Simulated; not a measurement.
From formation energies to a reaction energy: TaMo4

Theory: DFT PBE, scalar-relativistic, plane waves, PAW. All cells share a 420 eV cutoff and Γ-centred k meshes spaced at most about 0.3 Å⁻¹ (about 0.25 or finer for metals, 2π included). No spin polarisation.

Formation energies are uncorrected and refer to the elements' standard structures at the same level.

These are static total energies at zero pressure. Spin–orbit coupling, which can matter for Ta, is left out.

A trial structure of TaMo4 (reached from: a relaxed cell, shaken at random and relaxed again; relaxed: space group C2/m (No. 12), a = 13.117 Å, b = 4.499 Å, c = 2.775 Å, β = 98.0°) has a formation energy of -0.074 eV/atom. At its composition the lowest mixture among the elements and 1 reference phase computed alike (others may be missing) consists of these:

```
      phase             source  ΔE_f (eV/atom)
 Mo (solid)            element           0.000
TaMo (Cmmm)  Materials Project          -0.099
```

Q: Write the balanced decomposition and find its energy per atom, per formula unit and per mole of formula units.

A: Balancing Ta and Mo gives TaMo4 → 3 Mo + TaMo. The left side holds 5 atoms, and the products take 3/5 (Mo) and 2/5 (TaMo) of them. The mixture therefore lies at 3/5 × (0.000) + 2/5 × (-0.099) = -0.040 eV/atom. The reaction energy is -0.040 − (-0.074) = 0.034 eV/atom. Times 5 atoms that is 0.170 eV per TaMo4, and times 96.485 it is 16 kJ per mole of TaMo4. Decomposition is uphill, so the structure is stable against the phases compared; others may be missing.
